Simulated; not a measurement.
# 5 guesses for Sn₂PbO₂ and where they end

Computed with DFT PBE, scalar-relativistic, plane waves, PAW. All cells share a 420 eV cutoff and Γ-centred k meshes spaced at most about 0.3 Å⁻¹ (about 0.25 or finer for metals, 2π included). No spin polarisation in the final relaxations.

Each guess was relaxed in cell and atoms at zero pressure, within the symmetry of its start. All energies are static (0 K, no zero-point motion). Coordination counts O atoms around Pb and Sn (those within 1.25 times the shortest such distance or 1.15 times the sum of covalent radii; the shortest distance is added where it exceeds 1.18 times the sum of covalent radii; a slash parts the counts of unlike sites).

| guess | made from | start group | V start (Å³/atom) | end group | V end (Å³/atom) | coordination at the end | gap on mesh (eV) | E over the lowest end (meV/atom) |
| --- | --- | --- | --- | --- | --- | --- | --- | --- |
| 1 | Tb2SO2 type | P-3m1 | 18.6 | ? | ? | ? | ? | ? |
| 2 | random cell | P4/mmm | 22.0 | P4/mmm | 22.4 | Sn 2/8 from 3.2 Å, Pb 8 from 3.6 Å | 0 | 805 |
| 3 | random cell | P6/mmm | 22.1 | P6/mmm | 19.4 | Sn 2, Pb 6 from 2.9 Å | 0 | 257 |
| 4 | Dy2InNi2 type | Cmmm | 21.7 | Cmmm | 20.2 | Sn 4, Pb 8 from 3.8 Å | 0 | 274 |
| 5 | random cell | P3m1 | 23.3 | P3m1 | 23.0 | Sn 4, Pb 4 from 4.2 Å | 0 | 0 |

Guess 1 as it starts:

```yaml
crystal:
  lattice:
    - [3.95654, 0.00000, 0.00000]
    - [-1.97827, 3.42647, 0.00000]
    - [0.00000, 0.00000, 6.86892]
  atoms:
    - { symbol: Sn, position: [0.66667, 0.33333, 0.71733] }
    - { symbol: Sn, position: [0.33333, 0.66667, 0.28267] }
    - { symbol: Pb, position: [0.00000, 0.00000, 0.00000] }
    - { symbol: O, position: [0.66667, 0.33333, 0.37090] }
    - { symbol: O, position: [0.33333, 0.66667, 0.62910] }
```

Question: Fill in the missing row: what does this guess relax into, and where does it rank?

Answer: It ends in space group P-3m1 (No. 164), with a = 3.729 Å, c = 8.910 Å, 21.5 Å³/atom and no gap. It lies 33 meV/atom over the lowest end, above guess 5 and below guess 3. Counting O atoms around Pb and Sn, this end has Sn 4, Pb 6 from 4.3 Å and the lowest (guess 5) has Sn 4, Pb 4 from 4.2 Å.

```cif
data_structure
_symmetry_space_group_name_H-M 'P-3m1'
_symmetry_Int_Tables_number 164
_cell_length_a 3.7291
_cell_length_b 3.7291
_cell_length_c 8.9101
_cell_angle_alpha 90.000
_cell_angle_beta 90.000
_cell_angle_gamma 120.000
_cell_volume 107.31
loop_
_atom_site_label
_atom_site_type_symbol
_atom_site_symmetry_multiplicity
_atom_site_Wyckoff_symbol
_atom_site_fract_x
_atom_site_fract_y
_atom_site_fract_z
_atom_site_occupancy
Sn1 Sn 2 d 0.66667 0.33333 0.66598 1
Pb1 Pb 1 a 0.00000 0.00000 0.00000 1
O1 O 2 d 0.66667 0.33333 0.41636 1
```

Formation energies are uncorrected and refer to the elements' standard structures at the same level (O₂ as a molecule). The references include grey tin.

Question: Is the lowest end bound against the elements?

Answer: Yes: its formation energy is −0.80 eV/atom. Whether it is stable depends on the other phases of the system, which aren't compared here.

Weakly bound directions are ill-defined at this level, which has no dispersion term (P3m1, P-3m1), and this can change margins and order among such cells. Spin–orbit coupling, which can matter for Pb, is left out. Cells relaxed within their symmetry can be saddle points. A lower structure may well exist outside this small set. Some types were kept out of the candidates beforehand, so the set may lack a known form.

Timing: 5 of the runs behind this (PBE cell relaxation; inputs of 5 atoms) needed 1.7 to 7.2 min of wall time each (median 2.1 min), on one thread of Intel Xeon Platinum 8259CL (Skylake/Cascade Lake). Launch command: `dft run input.yaml --threads 1 --pin off --max-ram 2560MiB --backend cpu --events-out ev --progress --plain --runs-dir out`. The hosts were shared with other jobs. The program was a development build.
